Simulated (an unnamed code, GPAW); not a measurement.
## A script for AlGaAs$_{2}$ (GLLB-SC)

These are simulated results from GPAW 26.7.0, not measurements. The cell was built from a prototype and was relaxed with r2SCAN in plane waves (unnamed code). It may be hypothetical. All runs are without spin polarisation.

It is tetragonal, P-4m2 (No. 115); a = 4.016 Å, c = 5.662 Å in the conventional setting, 22.83 Å³ an atom. Around Al lie 4 As at 2.45 Å; around As lie 2 Al at 2.45 Å and 2 Ga at 2.46 Å; around Ga lie 4 As at 2.46 Å.

GLLB-SC is a model potential. Its fundamental gap is the Kohn-Sham gap plus a derivative discontinuity, which the script evaluates at the band edges among the listed k points. Its total energy isn't variational and serves nothing here.

run.py reads:

```python
import json
from ase import Atoms
from gpaw import GPAW, PW, FermiDirac

atoms = Atoms(['Al', 'As', 'Ga', 'As'],
              cell=[[4.015512, 0.0, -0.0], [0.0, 4.015512, 0.0], [-0.0, 0.0, 5.662303]],
              scaled_positions=[[0.0, 0.0, 0.0], [-0.0, 0.5, 0.249271], [0.5, 0.5, 0.5], [0.5, 0.0, 0.750729]],
              pbc=True)
calc = GPAW(mode=PW(400), xc='GLLBSC', kpts={'size': (4, 4, 4), 'gamma': True},
            occupations=FermiDirac(0.02), maxiter=100, legacy_gpaw=True, txt='gpaw.txt')
atoms.calc = calc
res = {'energy': atoms.get_potential_energy(force_consistent=True)}
res['electrons'] = calc.get_number_of_electrons()
res['k'] = calc.get_ibz_k_points().tolist()
res['levels'] = [calc.get_eigenvalues(kpt=i).tolist() for i in range(len(res['k']))]
points = [[0.0, 0.0, 0.0], [0.0, 0.5, 0.0], [0.5, 0.5, 0.0], [0.0, 0.0, 0.5], [0.0, 0.5, 0.5], [0.5, 0.5, 0.5]]
bands = calc.fixed_density(kpts=points, symmetry='off', nbands=round(res['electrons']) // 2 + 6, convergence={'bands': -2}, txt='bands.txt')
res['points'] = [bands.get_eigenvalues(kpt=i).tolist() for i in range(len(points))]
homo, lumo = bands.get_homo_lumo()
potential = calc.hamiltonian.xc.response.calculate_discontinuity_potential(homo, lumo)
res['discontinuity'] = bands.hamiltonian.xc.response.calculate_discontinuity(potential)
json.dump(res, open('results.json', 'w'))
print('free energy (eV):', round(res['energy'], 5))
```

Command: `python run.py`.

The log gpaw.txt, trimmed of paths, versions and times, then the last line on the terminal. An iter line gives the energy in eV and the logarithms of the changes of orbitals (plane waves alone) and density (c: converged):

```
___ ___ ___ _ _ _
 |   |   |_  | | | |

 | | | | | . | | | |

 |__ |  _|___|_____|  26.7.0
 |___|_|

Input parameters:
  kpts: {gamma: True,
         size: (4, 4, 4)}
  maxiter: 100
  mode: {ecut: 400.0,
         name: pw}
  occupations: {fixmagmom: False,
                name: fermi-dirac,
                width: 0.02}
  xc: GLLBSC

System changes: positions, numbers, cell, pbc, initial_charges, initial_magmoms

Initialize ...

species:
  Al:
    name:    Aluminium
    Z:       13.0
    valence: 3
    core:    10
    charge:  0.0  # [|e|]
    compensation charges:
      type: gauss
      rc: 0.34  # [Å]
      lmax: 2
    cutoffs:
      filter: 1.91  # [Å]
      core: 2.36  # [Å]
    projectors
    | kind |    occ | energy [eV] | rcut [Å] |

    |------|--------|-------------|----------|

    |   3s |  2.000 |      -7.950 |    1.085 |

    |   3p |  1.000 |      -3.225 |    1.085 |

    |    s |        |      19.261 |    1.085 |

    |    p |        |      23.986 |    1.085 |

    |    d |        |       0.000 |    1.085 |

    Using partial waves for Al as LCAO basis

  As:
    name:    Arsenic
    Z:       33.0
    valence: 5
    core:    28
    charge:  0.0  # [|e|]
    compensation charges:
      type: gauss
      rc: 0.33  # [Å]
      lmax: 2
    cutoffs:
      filter: 1.87  # [Å]
      core: 2.96  # [Å]
    projectors
    | kind |    occ | energy [eV] | rcut [Å] |

    |------|--------|-------------|----------|

    |   4s |  2.000 |     -16.478 |    1.058 |

    |   4p |  3.000 |      -7.456 |    1.058 |

    |    s |        |      10.734 |    1.058 |

    |    p |        |      19.755 |    1.058 |

    |    d |        |       0.000 |    1.058 |

    Using partial waves for As as LCAO basis

  Ga:
    name:    Gallium
    Z:       31.0
    valence: 3
    core:    28
    charge:  0.0  # [|e|]
    compensation charges:
      type: gauss
      rc: 0.37  # [Å]
      lmax: 2
    cutoffs:
      filter: 2.06  # [Å]
      core: 4.02  # [Å]
    projectors
    | kind |    occ | energy [eV] | rcut [Å] |

    |------|--------|-------------|----------|

    |   4s |  2.000 |      -9.380 |    1.164 |

    |   4p |  1.000 |      -3.146 |    1.164 |

    |    s |        |      17.831 |    1.164 |

    |    p |        |      24.065 |    1.164 |

    |    d |        |       0.000 |    1.164 |

    Using partial waves for Ga as LCAO basis

Reference energy: -182350.997833  # eV

Spin-paired calculation

Convergence criteria:
 Maximum [total energy] change in last 3 cyles: 0.0005 eV / valence electron
 Maximum integral of absolute [dens]ity change: 0.0001 electrons / valence electron
 Maximum integral of absolute [eigenst]ate change: 4e-08 eV^2 / valence electron
 Maximum number of scf [iter]ations: 100
 (Square brackets indicate name in SCF output, whereas a 'c' in
 the SCF output indicates the quantity has converged.)

Symmetries present (total): 8

  ( 1  0  0)  ( 1  0  0)  ( 0  1  0)  ( 0  1  0)  ( 0 -1  0)  ( 0 -1  0)
  ( 0  1  0)  ( 0 -1  0)  ( 1  0  0)  (-1  0  0)  ( 1  0  0)  (-1  0  0)
  ( 0  0  1)  ( 0  0  1)  ( 0  0 -1)  ( 0  0 -1)  ( 0  0 -1)  ( 0  0 -1)

  (-1  0  0)  (-1  0  0)
  ( 0  1  0)  ( 0 -1  0)
  ( 0  0  1)  ( 0  0  1)

64 k-points: 4 x 4 x 4 Monkhorst-Pack grid + [1/8,1/8,1/8]
18 k-points in the irreducible part of the Brillouin zone
       k-points in crystal coordinates                weights
   0:     0.00000000    0.00000000    0.00000000          1/64
   1:     0.00000000    0.00000000    0.25000000          2/64
   2:     0.00000000    0.00000000    0.50000000          1/64
   3:     0.25000000    0.00000000    0.00000000          4/64
   4:     0.25000000    0.00000000    0.25000000          8/64
   5:     0.25000000    0.00000000    0.50000000          4/64
   6:     0.25000000    0.25000000    0.00000000          4/64
   7:     0.25000000    0.25000000    0.25000000          8/64
   8:     0.25000000    0.25000000    0.50000000          4/64
   9:     0.50000000    0.00000000    0.00000000          2/64
          ...
  17:     0.50000000    0.50000000    0.50000000          1/64

Wave functions: Plane wave expansion
  Cutoff energy: 400.000 eV
  Number of coefficients (min, max): 1612, 1696
  Pulay-stress correction: 0.000000 eV/Ang^3 (de/decut=0.000000)
  Using FFTW library
  ScaLapack parameters: grid=1x1, blocksize=None
  Wavefunction extrapolation:
    Improved wavefunction reuse through dual PAW basis

Occupation numbers: Fermi-Dirac:
  width: 0.0200  # eV

Eigensolver
   Davidson(niter=2)

Densities:
  Coarse grid: 20*20*27 grid
  Fine grid: 40*40*54 grid
  Total Charge: 0.000000

Density mixing:
  Method: separate
  Backend: msr1
  Linear mixing parameter: 0.05
  old densities: 10
  Width of damping distribution: 1.1
  Damping of long wavelength oscillations: 20

Hamiltonian:
  XC and Coulomb potentials evaluated on a 40*40*54 grid
  Using the GLLBSC Exchange-Correlation functional
  External potential:
    NoExternalPotential

XC parameters: GLLBSC functional being used consists of
  -----------------------------------------------------------------------
  | Weight | Module     | Description                                   |

  -----------------------------------------------------------------------
  |  1.000 | SCREENING  | GGA_X_PBE_SOL with 2 nearest neighbor stencil |

  |  1.000 | RESPONSE   | eps=0.0500 eV                                 |

  |  1.000 | XC         | GGA_C_PBE_SOL with 2 nearest neighbor stencil |

  -----------------------------------------------------------------------

Total number of cores used: 1

Number of atoms: 4
Number of atomic orbitals: 16
Number of bands in calculation: 14
Number of valence electrons: 16
Bands to converge: occupied

... initialized

Initializing position-dependent things.

Density initialized from atomic densities
Creating initial wave functions:
  14 bands from LCAO basis set

   .---------.
  /|         |

 * |         |

 | |         |

 | |  As     |

 | |   Ga    |

 |As         |

 | .---------.
 |/         /
 Al--------*
Positions:
   0 Al     0.000000    0.000000    0.000000    ( 0.0000,  0.0000,  0.0000)
   1 As     0.000000    2.007756    1.411448    ( 0.0000,  0.0000,  0.0000)
   2 Ga     2.007756    2.007756    2.831151    ( 0.0000,  0.0000,  0.0000)
   3 As     2.007756    0.000000    4.250855    ( 0.0000,  0.0000,  0.0000)

Unit cell:
           periodic     x           y           z      points  spacing
  1. axis:    yes    4.015512    0.000000   -0.000000    20     0.2008
  2. axis:    yes    0.000000    4.015512    0.000000    20     0.2008
  3. axis:    yes   -0.000000    0.000000    5.662303    27     0.2097

  Lengths:   4.015512   4.015512   5.662303
  Angles:   90.000000  90.000000  90.000000

Effective grid spacing dv^(1/3) = 0.2037

iter:   1   -18.539423
iter:   2   -19.430979   -1.38  -0.76
iter:   3   -19.287087   -0.75  -0.73
iter:   4   -18.472365   -1.68  -0.77
iter:   5   -18.985484   -1.57  -1.18
iter:   6   -18.713235   -2.26  -1.26
iter:   7   -18.707042   -3.73  -1.44
iter:   8   -18.939758   -2.23  -1.43
iter:   9   -18.692860   -2.27  -1.33
iter:  10   -18.719052   -3.22  -1.40
iter:  11   -18.699494   -3.42  -1.67
iter:  12   -18.676701   -4.10  -2.28
iter:  13   -18.674339   -5.83  -3.05
iter:  14   -18.674813c  -6.45  -3.47
iter:  15   -18.674317c  -7.60c -3.98
iter:  16   -18.674032c  -8.08c -4.36c

Converged after 16 iterations.

Energy contributions relative to reference atoms: (reference = -182350.997833)

Kinetic:        +80.700996
Potential:      -72.258989
External:        +0.000000
XC:             -27.496490
Entropy (-ST):   -0.000000
Local:           +0.380450
SIC:             +0.000000
--------------------------
Free energy:    -18.674032
Extrapolated:   -18.674032

GLLBSC response reference energy: 3.78864 eV (from HOMO)

Showing only first 2 kpts
 Kpt  Band  Eigenvalues  Occupancy
  0     6      3.78886    2.00000
  0     7      3.78886    2.00000
  0     8      5.14813    0.00000
  0     9      5.53065    0.00000

  1     6      3.25091    2.00000
  1     7      3.25091    2.00000
  1     8      5.54942    0.00000
  1     9      6.39321    0.00000

Fermi level: 4.69876

Gap: 1.311 eV
Transition (v -> c):
  (s=0, k=0, n=7, [0.00, 0.00, 0.00]) -> (s=0, k=11, n=8, [0.50, 0.00, 0.50])
Direct/indirect transitions are different
Direct gap: 1.359 eV
Transition at: (s=0, k=0, n=7, [0.00, 0.00, 0.00])

free energy (eV): -18.67403
```

The gap in the log is over the mesh alone; results.json adds the listed points. GLLB-SC gives a gap of 1.82 eV (1.311 eV Kohn-Sham over the listed points plus 0.511 eV discontinuity). On the same cell, plane-wave PBE (unnamed code, 6×6×4 k points and the special points) gives a gap of 1.07 eV and r2SCAN a gap of 1.47 eV; on shared hosts these took about 17 and 38 core-seconds on the 4-atom cell. Semilocal gaps usually lie below measured ones.

The runs are scalar-relativistic, without spin-orbit coupling.
